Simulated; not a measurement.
Theory: DFT PBE, scalar-relativistic, plane waves, PAW. All cells share a 420 eV cutoff and Γ-centred k meshes spaced about 0.3 Å⁻¹ or finer (0.25 for metals, 2π included). These runs have no spin polarisation.

Temperature and zero-point effects are left out.

Two relaxed structures of Cd2Cu2O:

A. Space group P4/mmm (No. 123), tetragonal, a = 3.439 Å, c = 6.505 Å. Around Cd on its first site lie 4 O at 2.43 Å; Cd on its second site is surrounded by 8 Cu at 2.73 Å; around Cu lie 1 O at 2.01 Å, 1 Cu at 2.49 Å and 4 Cd at 2.73 Å; O has 2 Cu at 2.01 Å and 4 Cd at 2.43 Å.

B. Space group P-3m1 (No. 164), trigonal, a = 3.174 Å, c = 8.704 Å. Cd is surrounded by 3 O at 2.36 Å and 3 Cu at 2.73 Å; Cu has 3 Cu at 2.48 Å, 3 Cd at 2.73 Å and 6 Cu at 3.17 Å; O has 6 Cd at 2.36 Å.

Question: Which form is favoured at zero pressure, and by what margin per atom?

Answer: B is lower, by 18 meV/atom. A has space group P4/mmm (No. 123), 15.4 Å³/atom and no gap on its mesh; B has space group P-3m1 (No. 164), 15.2 Å³/atom and no gap. Counting Cd or Cu atoms around O (for each partner element, those within 1.25 times its shortest distance or 1.15 times the sum of covalent radii, where it is the nearest in units of that sum or under 1.3; a plus sign parts groups by distance over the sum of covalent radii), A has O 2+4 and B has O 6. Both come from trial cells of a structure search.

For metals, differences of a few meV/atom aren't resolved. No Hubbard U is applied to the 3d shell of Cu. Trial moments fell under 0.15 μB along the way in P4/mmm and P-3m1; another start might hold them. B has imaginary phonons (to 62i cm⁻¹ on its k mesh, which matters in a metal), so it may be a saddle point. Other cells relaxed within their symmetry can be saddle points.

Wall time of the runs, where recorded: PBE cell relaxation (4 runs, 5 atoms), 37 to 86 s each on one thread; PBE phonon run, 14 min on 3 threads. They ran on Arm Neoverse V2. Launch command of the longest: `dft run input.yaml --threads 3 --pin off --max-ram 7680MiB --backend cpu --events-out ev --progress --plain --runs-dir out`. This isn't a like-for-like benchmark. The hosts were shared, so the times are rough. The program was a development build.
